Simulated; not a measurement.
antiNiAs-structured BaO

Computed with an electronic-structure code (plane waves, PAW, 420 eV cutoff): PBE, scalar-relativistic, no spin polarisation, Γ-centred 10×10×6 mesh, 0.05 eV Gaussian smearing. The datasets are the program's generated set soft_2.

```yaml
crystal:
  lattice:
    - [3.81295, 0.00000, 0.00000]
    - [-1.90647, 3.30211, 0.00000]
    - [0.00000, 0.00000, 6.64172]
  atoms:
    - { symbol: Ba, position: [0.33333, 0.66667, 0.25000] }
    - { symbol: Ba, position: [0.66667, 0.33333, 0.75000] }
    - { symbol: O, position: [0.00000, 0.00000, 0.00000] }
    - { symbol: O, position: [0.00000, 0.00000, 0.50000] }
```

This is a trial structure: the heavier alkaline earths' oxides and chalcogenides take the rock-salt structure.

The cell above was scaled in volume, and shape and atoms were relaxed at each volume within its symmetry. Energies are counted from the cell above.

Cell and atoms are those of this level's equilibrium.

```json
{"V (Å³/atom)": "19.76", "ΔE (meV/atom)": "14.7", "P (GPa)": "4.3", "gap on the mesh (eV)": "2.54"}
{"V (Å³/atom)": "20.07", "ΔE (meV/atom)": "7.6", "P (GPa)": "3.0", "gap on the mesh (eV)": "2.54"}
{"V (Å³/atom)": "20.49", "ΔE (meV/atom)": "1.8", "P (GPa)": "1.4", "gap on the mesh (eV)": "2.53"}
{"V (Å³/atom)": "20.91", "ΔE (meV/atom)": "0.0", "P (GPa)": "0.0", "gap on the mesh (eV)": "2.52"}
{"V (Å³/atom)": "21.32", "ΔE (meV/atom)": "1.7", "P (GPa)": "-1.3", "gap on the mesh (eV)": "2.50"}
{"V (Å³/atom)": "21.74", "ΔE (meV/atom)": "6.5", "P (GPa)": "-2.4", "gap on the mesh (eV)": "2.49"}
{"V (Å³/atom)": "22.37", "ΔE (meV/atom)": "19.0", "P (GPa)": "-3.9", "gap on the mesh (eV)": "2.47"}
{"V (Å³/atom)": "23.00", "ΔE (meV/atom)": "36.9", "P (GPa)": "-5.2", "gap on the mesh (eV)": "2.45"}
```

Q: What do the points give for the equilibrium volume, the bulk modulus and its pressure derivative (third-order Birch–Murnaghan)?

A: V0 = 20.91 Å³/atom, B0 = 67 GPa, B0′ = 4.4.

B0·V0 = 67.2 GPa × 20.91 Å³ = 8.78 eV/atom sets the scale: near the minimum ΔE ≈ ½ B0 V0 x², with x = V/V0 − 1, and a pressure of 0.7 GPa squeezes the volume by about 1 %. At the ends of the curve: x = −5.5 % predicts 13.3 meV/atom and the run gives 14.7; x = +10.0 % predicts 43.9 meV/atom and the run gives 36.9. The lopsidedness is anharmonic: atoms resist being pushed together more than being pulled apart.

Kohn–Sham gaps of semilocal functionals lie under measured ones, often by a third or more. These numbers lack spin–orbit coupling.

Wall times with 4 atoms in the input, where recorded: PBE fixed-volume relaxation (7 runs), 6.5 to 14 s each; PBE single point, 25 s. They ran on 2 threads of Arm Neoverse V1. Launch command: `dft run input.yaml --threads 2 --pin off --max-ram 2662MiB --backend cpu --events-out ev --progress --plain --runs-dir out`. The times give a sense of scale, and aren't a controlled comparison. The hosts were shared, and the program was a development build.
